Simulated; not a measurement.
All numbers below come from DFT PBE, scalar-relativistic, plane waves, PAW. The screen uses 420 eV, coarse Γ-centred meshes (up to 0.6 Å⁻¹ on the start cell), Gaussian smearing of 0.15 eV, tolerances of 0.08 eV/Å and 0.8 GPa and 16 steps at most, with the symmetry of each start kept. Magnetic atoms start with parallel moments. Energies are free energies per atom, good to about 0.1 eV/atom between metallic cells, end volumes are rough, and groups of ends are read at 0.1 Å.

The elements of InCo3N4 can share one set of fixed sites in Pm-3m (No. 221) in more than one way. Two unrelaxed cells with guessed sizes:

First order: In on 1a; Co on 3c; N on 3d and 1b.

```
CELL_PARAMETERS angstrom
4.71878 0.00000 0.00000
0.00000 4.71878 0.00000
0.00000 0.00000 4.71878
ATOMIC_POSITIONS crystal
In 0.00000 0.00000 0.00000
Co 0.00000 0.50000 0.50000
Co 0.50000 0.00000 0.50000
Co 0.50000 0.50000 0.00000
N 0.50000 0.00000 0.00000
N 0.00000 0.50000 0.00000
N 0.00000 0.00000 0.50000
N 0.50000 0.50000 0.50000
```

Second order: In on 1a; Co on 3d; N on 1b and 3c.

```
CELL_PARAMETERS angstrom
4.91610 0.00000 0.00000
0.00000 4.91610 0.00000
0.00000 0.00000 4.91610
ATOMIC_POSITIONS crystal
In 0.00000 0.00000 0.00000
Co 0.50000 0.00000 0.00000
Co 0.00000 0.50000 0.00000
Co 0.00000 0.00000 0.50000
N 0.50000 0.50000 0.50000
N 0.00000 0.50000 0.50000
N 0.50000 0.00000 0.50000
N 0.50000 0.50000 0.00000
```

Question: Which choice of sites is favoured after relaxing, and by what margin per atom?

Answer: The first ends lower, by about 1.27 eV/atom. Both keep their space group. The first ends at 9.8 Å³/atom with a = 4.280 Å. In is surrounded by 6 N at 2.14 Å; Co is surrounded by 6 N at 2.14 Å; N on a site of symmetry 4/mmm is surrounded by 2 In at 2.14 Å and 4 Co at 2.14 Å; N on a site of symmetry m-3m has 6 Co at 2.14 Å. The second ends at 11.1 Å³/atom with a = 4.465 Å. In has 6 Co at 2.23 Å; around Co lie 2 In at 2.23 Å and 4 N at 2.23 Å; N on a site of symmetry m-3m has 6 N at 2.23 Å (long contacts); around N on a site of symmetry 4/mmm lie 2 N at 2.23 Å and 4 Co at 2.23 Å. The lowest end of the whole screen lies 0.35 eV/atom under the better of the two.

Other magnetic orders may lie lower. Both are trial structures, held by their symmetry.

Timing: of two of the runs behind this (PBE cell relaxation; inputs of 8 atoms), the shorter took 19 s of wall time and the longer 28 s, on one thread of Arm Neoverse V2. Launch command: `dft run input.yaml --threads 1 --pin off --max-ram 2560MiB --backend cpu --events-out ev --progress --plain --runs-dir out`. The hosts were shared, and the program was a development build.
